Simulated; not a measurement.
# Run, NaHg

Input file of the program:

```yaml
crystal:
  lattice:
    - [4.93166, 0.0, 0.0]
    - [2.484756, 4.320429, 0.0]
    - [0.0, 0.0, 24.39762792]
  atoms:
    - { symbol: Na, position: [0.218416, 0.253365, 0.39315542] }
    - { symbol: Na, position: [0.549512, 0.513769, 0.56775235] }
    - { symbol: Na, position: [0.987166, 0.806938, 0.34839453] }
    - { symbol: Na, position: [0.18777, 0.177571, 0.51632028] }
    - { symbol: Hg, position: [0.580373, 0.527249, 0.43448928] }
    - { symbol: Hg, position: [0.838552, 0.917139, 0.60170051] }
    - { symbol: Hg, position: [0.926085, 0.922447, 0.47993278] }
    - { symbol: Hg, position: [0.219214, 0.312976, 0.65160548] }
kpoints:
  mp_grid: { grid: [4, 4, 1], shift: [0.0, 0.0, 0.0] }
magnetization:
  spin_polarized: false
scf:
  occupations: { method: fermi_dirac }
  lower_state_search: "off"
  max_iter: 200
hamiltonian:
  pseudopotentials: { kind: paw }
  xc: pbesol
efield:
  axis: 3
  dipole_correction: true
  amplitude: -0.295
basis:
  ecutwfc: 420
  fft_grid_basis: typed
output:
  forces: true
  stress: true
  eigenvalues: true
  populations: true
  elf: true
  write_potential: true
  volumetric_format: npy
  dos:
    e_range: [-12, 8]
    de: 0.05
    projected: { site_lists: { Hg: [Hg], Na: [Na] } }
    method: { smearing: { sigma: 0.1, scheme: gaussian } }
  write_potential_components: true
checkpoint:
  read: saved_state
```

Command:

```sh
dft run input.yaml --threads 2 --pin off --max-ram 2560MiB --backend cpu --events-out ev --progress --plain --runs-dir out
```

The run starts from an earlier solution of this cell. 

Output (shortened):

```
SCF iter   1: F=—  Δρ=1.51e-3  dr2=2.13e-1  p=-0.548 e·Å  D=-1.91e-1 V/Å  ΔV_dip=4.66 eV  dr2_dipole=1.09e-2  V_vac-E_F(+/−)=1.77/3.42 eV
SCF iter   2: F=—  Δρ=1.02e-3  dr2=1.18e-2  p=-0.546 e·Å  D=-1.90e-1 V/Å  ΔV_dip=4.64 eV  dr2_dipole=2.39e-3  V_vac-E_F(+/−)=2.21/3.87 eV  defer=5
SCF iter   3: F=—  Δρ=6.63e-4  dr2=8.93e-3  p=-0.538 e·Å  D=-1.87e-1 V/Å  ΔV_dip=4.57 eV  dr2_dipole=6.40e-5  V_vac-E_F(+/−)=2.22/3.95 eV  defer=12
SCF iter   4: F=—  Δρ=1.01e-4  dr2=7.09e-4  p=-0.538 e·Å  D=-1.87e-1 V/Å  ΔV_dip=4.57 eV  dr2_dipole=1.34e-4  V_vac-E_F(+/−)=2.26/3.99 eV  defer=12
SCF iter   5: F=—  Δρ=7.90e-5  dr2=7.36e-5  p=-0.535 e·Å  D=-1.86e-1 V/Å  ΔV_dip=4.54 eV  dr2_dipole=1.25e-5  V_vac-E_F(+/−)=2.28/4.04 eV  defer=12
SCF iter   6: F=—  Δρ=3.68e-5  dr2=9.19e-6  p=-0.533 e·Å  D=-1.86e-1 V/Å  ΔV_dip=4.53 eV  dr2_dipole=6.18e-7  V_vac-E_F(+/−)=2.29/4.05 eV  defer=11
SCF iter   7: F=—  Δρ=9.54e-6  dr2=1.40e-6  p=-0.533 e·Å  D=-1.85e-1 V/Å  ΔV_dip=4.52 eV  dr2_dipole=2.10e-7  V_vac-E_F(+/−)=2.29/4.06 eV  defer=11
SCF iter   8: F=—  Δρ=6.40e-6  dr2=3.94e-7  p=-0.532 e·Å  D=-1.85e-1 V/Å  ΔV_dip=4.52 eV  dr2_dipole=6.18e-8  V_vac-E_F(+/−)=2.28/4.06 eV  defer=11
SCF iter   9: F=-60575.1151 eV  Δρ=1.46e-6  dr2=3.18e-8  p=-0.532 e·Å  D=-1.85e-1 V/Å  ΔV_dip=4.52 eV  dr2_dipole=1.78e-8  V_vac-E_F(+/−)=2.28/4.06 eV
Free energy (F): -60575.1151 eV
Harris-Foulkes:  -60575.1151 eV  (|F-HF|=4.86e-7)
Internal energy: -60575.0027 eV  (E = F + TS)
E sigma→0 (E₀):  -60575.0589 eV
Entropy (-TS):   -0.1124 eV (-14.052 meV/atom)
Fermi energy:    1.3889 eV
Dipole field:    D = -0.1851 V/Å  (p = -0.5317 e·Å, saw-weighted, corrected)
Work function:   not extracted (applied field tilts the vacuum); planar V_es + V_field profile in the machine report
Levels:          The Fermi level and band energies are counted from a zero that moves with the ramp; work functions are not
--- Forces (eV/Å), atoms counted from 1 ---
  atom   1  Na     0.0845    -0.7688     0.1521
  atom   2  Na     0.0020     0.7175     0.0915
  atom   3  Na    -0.0774     0.5620    -0.2205
  atom   4  Na     2.0576     1.0661     0.9167
  atom   5  Hg     0.0602     0.6190    -0.2681
  atom   6  Hg     0.0880    -0.5029     0.3759
  atom   7  Hg    -1.9804    -1.5024    -0.8499
  atom   8  Hg    -0.2346    -0.1906    -0.1978
--- Stress (GPa, compression-positive) ---
        1.1738       0.6248       0.3429
        0.6248       1.3834      -0.2066
        0.3429      -0.2066       0.6105
  P = ⅓ Tr σ = 1.0559 GPa (10.559 kbar)
--- Löwdin populations: 8 sites ---
  site symbol       q [e]
     0     Na      8.9330
     1     Na      8.9679
     2     Na      8.8212
     3     Na      8.9553
     4     Hg     19.6148
     5     Hg     19.6830
     6     Hg     19.6273
     7     Hg     19.7826
  spilling = 0.0139 (of n_electrons = 116.0000)
```

Absolute energies hang on the potentials; compare differences alone.

Origin: a slab in vacuum, so it need not be a known compound. Caveats: the exchange-correlation potential is rough where the density is thin; the k mesh is coarse if the cell is a metal; atoms or cell far from equilibrium; stress is the mean over slab and vacuum.

(1) How long did it run, and on what?

## Answers

(1) Cost: 47 s on 2 threads of Arm Neoverse N1, with other jobs on the host, peak memory 0.85 GiB (start from a saved density).
